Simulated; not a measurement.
All numbers below come from DFT PBE, scalar-relativistic, plane waves, PAW. Settings: cutoff 420 eV, Γ-centred meshes spaced at most about 0.3 Å⁻¹, and about 0.25 Å⁻¹ or finer for metals (2π included), Gaussian smearing. No spin polarisation.

Temperature and zero-point effects are left out.

Compare these two cells of Ge₄S₃, each relaxed at this level.

A.

```yaml
crystal:
  lattice:
    - [1.84816, 1.06704, 11.79825]
    - [-1.84816, 1.06704, 11.79825]
    - [0.00000, -2.13407, 11.79825]
  atoms:
    - { symbol: Ge, position: [0.12062, 0.12062, 0.12062] }
    - { symbol: Ge, position: [0.87938, 0.87938, 0.87938] }
    - { symbol: Ge, position: [0.36146, 0.36146, 0.36146] }
    - { symbol: Ge, position: [0.63854, 0.63854, 0.63854] }
    - { symbol: S, position: [0.25890, 0.25890, 0.25890] }
    - { symbol: S, position: [0.50000, 0.50000, 0.50000] }
    - { symbol: S, position: [0.74110, 0.74110, 0.74110] }
```

B.

```yaml
crystal:
  lattice:
    - [5.35674, 0.00000, 0.00000]
    - [0.00000, 5.35674, 0.00000]
    - [0.00000, 0.00000, 5.35674]
  atoms:
    - { symbol: Ge, position: [0.00000, 0.00000, 0.00000] }
    - { symbol: Ge, position: [0.50000, 0.00000, 0.50000] }
    - { symbol: Ge, position: [0.50000, 0.50000, 0.00000] }
    - { symbol: Ge, position: [0.00000, 0.50000, 0.50000] }
    - { symbol: S, position: [0.50000, 0.00000, 0.00000] }
    - { symbol: S, position: [0.00000, 0.50000, 0.00000] }
    - { symbol: S, position: [0.00000, 0.00000, 0.50000] }
```

Task: Which would you expect to be lower, and how large is the difference?

Result: A is lower, by 60 meV/atom. A has space group R-3m (No. 166), 19.9 Å³/atom and no gap on its mesh; B has space group Pm-3m (No. 221), 22.0 Å³/atom and no gap. Counting S atoms around Ge (those within 1.25 times the shortest such distance or 1.15 times the sum of covalent radii; the shortest distance is added where it is long for a bond; a slash parts the counts of unlike sites), A has Ge 3 from 2.7 Å/6 from 2.7 Å and B has Ge 4 from 2.7 Å/6 from 2.7 Å. The denser one is the lower, and pressure would at first widen the difference. In A, Ge on its first site has 6 S at 2.69 Å; Ge on its second site has 3 S at 2.69 Å and 3 Ge at 2.92 Å; S on a site of symmetry 3m has 6 Ge at 2.69 Å; 1 more site not described. In B, Ge on a site of symmetry m-3m is surrounded by 6 S at 2.68 Å; Ge on a site of symmetry 4/mmm has 4 S at 2.68 Å; S has 6 Ge at 2.68 Å. Both come from invented guesses. The lowest form computed isn't among them: it has space group Pmm2 (No. 25), 27.4 Å³/atom and lies 65 meV/atom below the best shown.

Cells relaxed within their symmetry can be saddle points. Some candidate types were left out of the draw beforehand, so a known form may be missing.
